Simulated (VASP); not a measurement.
# TiAl (an interface model) in VASP: a series of runs

Runs on TiAl (an interface model). Level: PBEsol. Tasks: single point, relaxation of the atoms.

Everything below comes from runs of VASP 6.6.1. Logs are shortened: lines on timing, memory, paths and dates and some standing lists are left out, and cuts for length are marked.

**1. The crystal as given**

The cell holds a interface, 8 atoms: a = 2.898 Å, b = 2.898 Å, c = 28.434 Å, α = 90.00°, β = 90.00°, γ = 120.00°.

The cell was built by a generator and needn't be a form met in nature.

**2. Single point, PBEsol**

The input, INCAR:

```
SYSTEM = TiAl
PREC     = Accurate       ! precision mode
ENCUT    = 520            ! plane-wave cutoff, eV
EDIFF    = 1E-6           ! SCF threshold, eV
ISMEAR   = 1              ! smearing method
SIGMA    = 0.1            ! smearing width, eV
LREAL    = .FALSE.        ! projectors in reciprocal space
LASPH    = .TRUE.         ! aspherical terms in the spheres
NELM     = 100            ! most SCF steps
ALGO     = Fast           ! electronic algorithm
ISIF     = 2              ! what is computed and relaxed
LWAVE    = .FALSE.        ! write WAVECAR
LCHARG   = .FALSE.        ! write CHGCAR
LDIPOL   = .TRUE.       
IDIPOL   = 3            
DIPOL    = 0.5 0.5 0.497
GGA      = PS             ! functional
NBANDS   = 40             ! bands
```

The input, KPOINTS:

```
regular mesh
0
G
  10 10 1
  0 0 0
```

The input, POSCAR:

```
TiAl
1.0
    2.8980720095      0.0000000000      0.0000000000
   -1.4490360048      2.5098039822      0.0000000000
    0.0000000000      0.0000000000     28.4342552129
Ti Al
4 4
Direct
    0.3333333333      0.6666666667      0.2110130881
    0.6666666667      0.3333333333      0.2858267223
    0.3333333333      0.6666666667      0.3686035947
    0.6666666667      0.3333333333      0.4457443004
    0.6666666667      0.3333333333      0.5426800289
    0.3333333333      0.6666666667      0.6252122801
    0.0000000000      1.0000000000      0.7084240165
    0.6666666667      0.3333333333      0.7917215192
```

Potentials or basis: VASP PAW PBE potentials, release 64 (Ti_sv, Al).

The run is started by

```sh
$ cat potpaw_PBE.64/Ti_sv/POTCAR potpaw_PBE.64/Al/POTCAR > POTCAR
$ mpirun -np 1 vasp_std > vasp.out
```

OUTCAR:

```text
SYSTEM = TiAl
   PREC = Accurate
   ENCUT = 520
   EDIFF = 1E-6
   ISMEAR = 1
   LREAL = .FALSE.
   LASPH = .TRUE.
   NELM = 100
   ISIF = 2
   GGA = PS

 ion  position               nearest neighbor table
   1  0.333  0.667  0.211-   2 2.71   2 2.71   2 2.71
   2  0.667  0.333  0.286-   1 2.71   1 2.71   1 2.71   3 2.89   3 2.89   3 2.89
   3  0.333  0.667  0.369-   4 2.76   4 2.76   4 2.76   2 2.89   2 2.89   2 2.89
   4  0.667  0.333  0.446-   5 2.76   3 2.76   3 2.76   3 2.76
   5  0.667  0.333  0.543-   4 2.76   6 2.88   6 2.88   6 2.88
   6  0.333  0.667  0.625-   5 2.88   5 2.88   5 2.88   7 2.90   7 2.90   7 2.90
   7  0.000  0.000  0.708-   6 2.90   6 2.90   6 2.90   8 2.90   8 2.90   8 2.90
   8  0.667  0.333  0.792-   7 2.90   7 2.90   7 2.90

  LATTYP: Found a hexagonal cell.
 ALAT       =     2.8980720095
 C/A-ratio  =     9.8114384735

  Lattice vectors:

 A1 = (   2.8980720095,   0.0000000000,   0.0000000000)
 A2 = (  -1.4490360048,   2.5098039822,   0.0000000000)
 A3 = (   0.0000000000,   0.0000000000,  28.4342552129)

Analysis of symmetry for initial positions (statically):
=====================================================================
 Subroutine PRICEL returns:
 Original cell was already a primitive cell.

 Routine SETGRP: Setting up the symmetry group for a
 hexagonal supercell.

 Subroutine GETGRP returns: Found  6 space group operations
 (whereof  6 operations were pure point group operations)
 out of a pool of 24 trial point group operations.

The static configuration has the point symmetry C_3v.

Analysis of symmetry for dynamics (positions and initial velocities):
=====================================================================
 Subroutine PRICEL returns:
 Original cell was already a primitive cell.

 Routine SETGRP: Setting up the symmetry group for a
 hexagonal supercell.

 Subroutine GETGRP returns: Found  6 space group operations
 (whereof  6 operations were pure point group operations)
 out of a pool of 24 trial point group operations.

The dynamic configuration has the point symmetry C_3v.

 Subroutine INISYM returns: Found  6 space group operations
 (whereof  6 operations are pure point group operations),
 and found     1 'primitive' translations

----------------------------------------------------------------------------------------

                                     Primitive cell

  volume of cell :     206.8192

  direct lattice vectors                    reciprocal lattice vectors
     2.898072009  0.000000000  0.000000000     0.345056988  0.199218745  0.000000000
    -1.449036005  2.509803982  0.000000000     0.000000000  0.398437490  0.000000000
     0.000000000  0.000000000 28.434255213     0.000000000  0.000000000  0.035168848

  length of vectors
     2.898072009  2.898072010 28.434255213     0.398437490  0.398437490  0.035168848

  position of ions in fractional coordinates (direct lattice)
     0.333333333  0.666666667  0.211013088
     0.666666667  0.333333333  0.285826722
     0.333333333  0.666666667  0.368603595
     0.666666667  0.333333333  0.445744300
     0.666666667  0.333333333  0.542680029
     0.333333333  0.666666667  0.625212280
     0.000000000  0.000000000  0.708424016
     0.666666667  0.333333333  0.791721519

  ion indices of the primitive-cell ions
   primitive index   ion index
                 1           1
                 2           2
                 3           3
                 4           4
                 5           5
                 6           6
                 7           7
                 8           8

----------------------------------------------------------------------------------------

 KPOINTS: regular mesh

Automatic generation of k-mesh.
 Grid dimensions read from file:
 generate k-points for:   10   10    1

 Generating k-lattice:

  Cartesian coordinates                     Fractional coordinates (reciprocal lattice)
     0.034505699  0.019921875  0.000000000     0.100000000  0.000000000  0.000000000
     0.000000000  0.039843749  0.000000000     0.000000000  0.100000000  0.000000000
     0.000000000  0.000000000  0.035168848     0.000000000  0.000000000  1.000000000

  Length of vectors
     0.039843749  0.039843749  0.035168848

  Shift w.r.t. Gamma in fractional coordinates (k-lattice)
     0.000000000  0.000000000  0.000000000

 Subroutine IBZKPT returns following result:
 ===========================================

 Found     14 irreducible k-points:

 Following reciprocal coordinates:
            Coordinates               Weight
  0.000000  0.000000  0.000000      1.000000
  0.100000 -0.000000  0.000000      6.000000
  0.200000 -0.000000  0.000000      6.000000
  0.300000 -0.000000  0.000000      6.000000
  0.400000 -0.000000  0.000000      6.000000
  0.500000  0.000000  0.000000      3.000000
  0.100000  0.100000  0.000000      6.000000
  0.200000  0.100000  0.000000     12.000000
  0.300000  0.100000  0.000000     12.000000
  0.400000  0.100000  0.000000     12.000000
  0.200000  0.200000  0.000000      6.000000
  0.300000  0.200000  0.000000     12.000000
  0.400000  0.200000  0.000000      6.000000
  0.300000  0.300000  0.000000      6.000000
   k-points           NKPTS =     14   k-points in BZ     NKDIM =     14   number of bands    NBANDS=     40
   number of dos      NEDOS =    301   number of ions     NIONS =      8
   total plane-waves  NPLWV = 124416
   dimension x,y,z NGX =    24 NGY =   24 NGZ =  216
   dimension x,y,z NGXF=    48 NGYF=   48 NGZF=  432
   ions per type =               4   4
   NGX,Y,Z   is equivalent  to a cutoff of  13.77, 13.77, 12.63 a.u.
   NGXF,Y,Z  is equivalent  to a cutoff of  27.53, 27.53, 25.26 a.u.
 SYSTEM =  TiAl
   PREC   = accura    normal or accurate (medium, high low for compatibility)
   ISTART =      0    job   : 0-new  1-cont  2-samecut
   ICHARG =      2    charge: 1-file 2-atom 10-const
   ISPIN  =      1    spin polarized calculation?
   LNONCOLLINEAR =      F non collinear calculations
   LSORBIT =      F    spin-orbit coupling
   LASPH  =      T    aspherical Exc in radial PAW
   ENCUT  =  520.0 eV  38.22 Ry    6.18 a.u.   5.39  5.39 52.87*2*pi/ulx,y,z
   NELM   =    100;   NELMIN=  2; NELMDL= -5     # of ELM steps
   EDIFF  = 0.1E-05   stopping-criterion for ELM
   LREAL  =      F    real-space projection
   EDIFFG = 0.1E-04   stopping-criterion for IOM
   NSW    =      0    number of steps for IOM
   IBRION =     -1    ionic relax: 0-MD 1-quasi-New 2-CG
   NFREE  =      0    steps in history (QN), initial steepest desc. (CG)
   ISIF   =      2    stress and relaxation
   ISYM   =      2    0-nonsym 1-usesym 2-fastsym
   POTIM  = 0.5000    time-step for ionic-motion
   TEBEG  =    0.0;   TEEND  =   0.0 temperature during run
   PSTRESS=    0.0 pullay stress
   NELECT =      60.0000    total number of electrons
   NUPDOWN=      -1.0000    fix difference up-down
   EMIN   =  10.00;   EMAX   =-10.00  energy-range for DOS
   EFERMI =   0.00;   METHOD = LEGACY
   ISMEAR =     1;   SIGMA  =   0.10  broadening in eV -4-tet -1-fermi 0-gaus
   EFERMI_NEDOS =   21; number of points for ismear=-14 and -15
   IALGO  =     68    algorithm
   IMIX   =      4    mixing-type and parameters
     AMIX     =   0.40;   BMIX     =  1.00
     AMIX_MAG =   1.60;   BMIX_MAG =  1.00
  volume/ion in A,a.u.               =      25.85       174.46
  Fermi-wavevector in a.u.,A,eV,Ry     =   1.083748  2.047987 15.980175  1.174510
  Thomas-Fermi vector in A             =   2.219821
   LORBIT       =      0    0 simple, 1 ext, 2 COOP (PROOUT), +10 PAW based schemes
   GGA     = PS    functional components
   LHFCALC =     F    Hartree Fock is set to
   AEXX    =    0.0000 exact exchange contribution
   IVDW    =     0    specifies the selected vdW correction
   LEPSILON=     F    determine dielectric tensor
   LRPA    =     F    only Hartree local field effects (RPA)
 non-spin polarized calculation
 RMM-DIIS sequential band-by-band and
 Methfessel and Paxton  Order N= 1 SIGMA  =   0.10
  energy-cutoff  :      520.00
  volume of cell :      206.82
 maximum number of plane-waves:      5649
 NGX is ok and might be reduce to    24
   NGX = 11   NGY = 11   NGZ =105

 dipolmoment           0.000000      0.000000      0.029720 electrons x Angstroem

 number of electron      59.9999996 magnetization

 dipolmoment           0.000000      0.000000     -0.009146 electrons x Angstroem

 Free energy of the ion-electron system (eV)
  ---------------------------------------------------
  ext. energy  EPLUGINS =         0.00000000
  ---------------------------------------------------
  free energy    TOTEN  =       -47.68867514 eV

  energy without entropy =      -47.68841585  energy(sigma->0) =      -47.68858871

 E-fermi :   3.8983     XC(G=0):  -7.8867

 val. band max:        3.8762586101   @ k =   0.2000  -0.0000   0.0000
 cond. band min:       3.9117333328   @ k =   0.3000   0.3000   0.0000
 fundamental gap:      0.0354747227
 Fermi energy:         3.8983066672

 k-point     1 :       0.0000    0.0000    0.0000
  band No.  band energies     occupation
      1     -52.7208      2.00000
      2     -52.7045      2.00000
      3     -52.5581      2.00000
      4     -52.4402      2.00000
      5     -29.3899      2.00000
      6     -29.2757      2.00000
[... 32 lines left out ...]
     39       5.8560     -0.00000
     40       5.8999      0.00000

 k-point     2 :       0.1000   -0.0000    0.0000
  band No.  band energies     occupation
      1     -52.7108      2.00000
      2     -52.6949      2.00000
      3     -52.5511      2.00000
      4     -52.4343      2.00000
      5     -29.3697      2.00000
      6     -29.2670      2.00000
[... 32 lines left out ...]
     39       5.7019     -0.00000
     40       5.8872     -0.00000

 k-point     3 :       0.2000   -0.0000    0.0000
  band No.  band energies     occupation
      1     -52.6847      2.00000
      2     -52.6693      2.00000
      3     -52.5327      2.00000
      4     -52.4189      2.00000
      5     -29.3168      2.00000
      6     -29.2496      2.00000
[... 32 lines left out ...]
     39       5.6267     -0.00000
     40       5.9891      0.00000

 k-point     4 :       0.3000   -0.0000    0.0000
  band No.  band energies     occupation
      1     -52.6520      2.00000
      2     -52.6371      2.00000
      3     -52.5099      2.00000
      4     -52.4002      2.00000
      5     -29.2634      2.00000
      6     -29.2466      2.00000
[... 32 lines left out ...]
     39       5.9545      0.00000
     40       6.2625      0.00000
[... 342 lines left out ...]
     39       5.2423     -0.00000
     40       5.4554     -0.00000

 k-point    13 :       0.4000    0.2000    0.0000
  band No.  band energies     occupation
      1     -52.6065      2.00000
      2     -52.5923      2.00000
      3     -52.4786      2.00000
      4     -52.3753      2.00000
      5     -29.2715      2.00000
      6     -29.2484      2.00000
[... 32 lines left out ...]
     39       5.2551     -0.00000
     40       5.4422     -0.00000

 k-point    14 :       0.3000    0.3000    0.0000
  band No.  band energies     occupation
      1     -52.6034      2.00000
      2     -52.5892      2.00000
      3     -52.4764      2.00000
      4     -52.3736      2.00000
      5     -29.2299      2.00000
      6     -29.2113      2.00000
[... 32 lines left out ...]
     39       4.8919     -0.00000
     40       5.4361     -0.00000

------------------------ aborting loop because EDIFF is reached ----------------------------------------

 vacuum level on the upper side and lower side of the slab       (xc-potential included)        -0.457        -0.236

  FORCE on cell =-STRESS in cart. coord.  units (eV):
  Direction    XX          YY          ZZ          XY          YZ          ZX
  --------------------------------------------------------------------------------------
  -------------------------------------------------------------------------------------
  Total       -3.6160907     -3.6160907      0.2461085      0.0000000     -0.0000000      0.0000000
  in kB      -28.0129639    -28.0129639      1.9065419      0.0000000     -0.0000000      0.0000000
  external PRESSURE =     -18.0397953 kB  Pullay stress =       0.0000000 kB

 VOLUME and BASIS-vectors are now :
 -----------------------------------------------------------------------------
  energy-cutoff  :      520.00
  volume of cell :      206.82
      direct lattice vectors                 reciprocal lattice vectors
     2.898072009  0.000000000  0.000000000     0.345056988  0.199218745  0.000000000
    -1.449036005  2.509803982  0.000000000     0.000000000  0.398437490  0.000000000
     0.000000000  0.000000000 28.434255213     0.000000000  0.000000000  0.035168848

 POSITION                                       TOTAL-FORCE (eV/Angst)
 -----------------------------------------------------------------------------------
     -0.00000      1.67320      6.00000         0.000000     -0.000000      0.007820
      1.44904      0.83660      8.12727        -0.000000      0.000000     -0.076593
     -0.00000      1.67320     10.48097        -0.000000     -0.000000      0.026233
      1.44904      0.83660     12.67441         0.000000      0.000000      0.028197
      1.44904      0.83660     15.43070         0.000000     -0.000000      0.007735
     -0.00000      1.67320     17.77745         0.000000     -0.000000      0.017324
      0.00000      0.00000     20.14351         0.000000     -0.000000     -0.017260
      1.44904      0.83660     22.51201         0.000000     -0.000000      0.006544
 -----------------------------------------------------------------------------------
    total drift:                                0.000000      0.000000      0.000198

  FREE ENERGIE OF THE ION-ELECTRON SYSTEM (eV)
  ---------------------------------------------------
  free  energy   TOTEN  =       -47.6886751355 eV

  energy  without entropy=      -47.6884158492  energy(sigma->0) =      -47.68858871

 vacuum level on the upper side and lower side of the slab         7.782         8.008
```

Wall time 5.1 min (1 thread of Intel Xeon Platinum 8488C (Sapphire Rapids), shared host); peak memory 0.39 GiB.

What came out:

| Quantity | Value |
| --- | --- |
| Free energy | -47.6887 eV |
| Largest force | 0.077 eV/Å |
| Band gap on the k mesh | none (metal or under the smearing width) |

Forces on the atoms (eV/Å):
```
Ti   0.000  0.000  0.008
Ti   0.000  0.000 -0.077
Ti   0.000  0.000  0.026
Ti   0.000  0.000  0.028
Al   0.000  0.000  0.008
Al   0.000  0.000  0.017
Al   0.000  0.000 -0.017
Al   0.000  0.000  0.007
```

Caveat: the PAW data sets were made with another functional, which shifts forces and pressure a little.

**3. Relaxation of the atoms, PBEsol**

The input, INCAR:

```
PREC = Accurate
ENCUT = 520
EDIFF = 1E-6
ISMEAR = 1
SIGMA = 0.1
LREAL = False
LASPH = True
NELM = 100
ALGO = Fast
ISIF = 2
LWAVE = False
LCHARG = False
LDIPOL = True
IDIPOL = 3
DIPOL = 0.5 0.5 0.501
GGA = PS
IBRION = 2
NSW = 90
EDIFFG = -0.08
```

The input, KPOINTS:

```
Automatic mesh
0
Gamma
  10 10 1
```

The input, POSCAR:

```
TiAl
1.0
    2.8980719928      0.0000000000      0.0000000000
   -1.4490359964      2.5098039967      0.0000000000
    0.0000000000      0.0000000000     28.4342552129
Ti Al
4 4
Selective dynamics
Direct
    0.3333330000      0.6666670000      0.2110130881  F F F
    0.6666670000      0.3333330000      0.2918476615  T T T
    0.3333330000      0.6666670000      0.3726822349  T T T
    0.6666670000      0.3333330000      0.4535168084  T T T
    0.6666670000      0.3333330000      0.5502311404  T T T
    0.3333340000      0.6666660000      0.6298163976  T T T
    0.0000000000      1.0000000000      0.7094016547  T T T
    0.6666670000      0.3333330000      0.7889869119  T T T
```

Potentials or basis: VASP PAW PBE potentials, release 64 (Ti_sv, Al).

The run is started by

```sh
$ cat potpaw_PBE.64/Ti_sv/POTCAR potpaw_PBE.64/Al/POTCAR > POTCAR
$ mpirun -np 1 vasp_std > vasp.out
```

Run time: 40 min. Hardware: 1 thread of Intel Xeon 6975P-C (Granite Rapids), shared host; peak memory 0.46 GiB.

It converged, with:

```
Free energy               : -47.6846 eV
Energy gained by relaxing : 13.0 meV/atom
Ionic steps               : 9
Band gap on the k mesh    : none (metal or under the smearing width)
```

The path:
```tsv
step	energy change (eV)	largest force (eV/Å)	pressure (GPa)
1	0.0000	0.6948	-2.08
2	-0.0329	0.5474	-2.09
3	-0.0595	0.4372	-2.02
4	-0.0519	0.5391	-1.69
5	-0.0665	0.3247	-1.90
6	-0.0737	0.2802	-1.96
7	-0.0851	0.3013	-2.06
8	-0.0919	0.2411	-2.07
9	-0.1043	0.1253	-2.08
```

Final structure:
```
Ti Al
1.0
     2.89807    0.00000    0.00000
    -1.44904    2.50980    0.00000
     0.00000    0.00000   28.43426
Ti Al
4 4
Cartesian
  0.0000 1.6732 6.0000
  1.4490 0.8366 8.1466
  0.0000 1.6732 10.5590
  1.4490 0.8366 12.7707
  1.4490 0.8366 15.5271
  0.0000 1.6732 17.8466
  0.0000 0.0000 20.2044
  1.4490 0.8366 22.5692
```

Levels at points of the mesh, in eV from the Fermi level:
| k point | band 26 | band 27 | band 28 | band 29 | band 30 | band 31 | band 32 | band 33 | band 34 | band 35 |
| --- | --- | --- | --- | --- | --- | --- | --- | --- | --- | --- |
| (0.00, 0.00, 0.00) | -0.80 | -0.25 | 0.33 | 0.65 | 0.65 | 0.65 | 0.70 | 0.70 | 0.83 | 0.83 |
| (0.50, 0.00, 0.00) | -1.89 | -1.52 | -1.24 | -0.81 | -0.52 | -0.33 | 0.32 | 0.68 | 0.72 | 1.10 |

Caveat: the PAW data sets were made with another functional, which shifts forces and pressure a little; the relaxation stopped at a loose force limit of 0.08 eV/Å, so its end isn't a converged minimum.
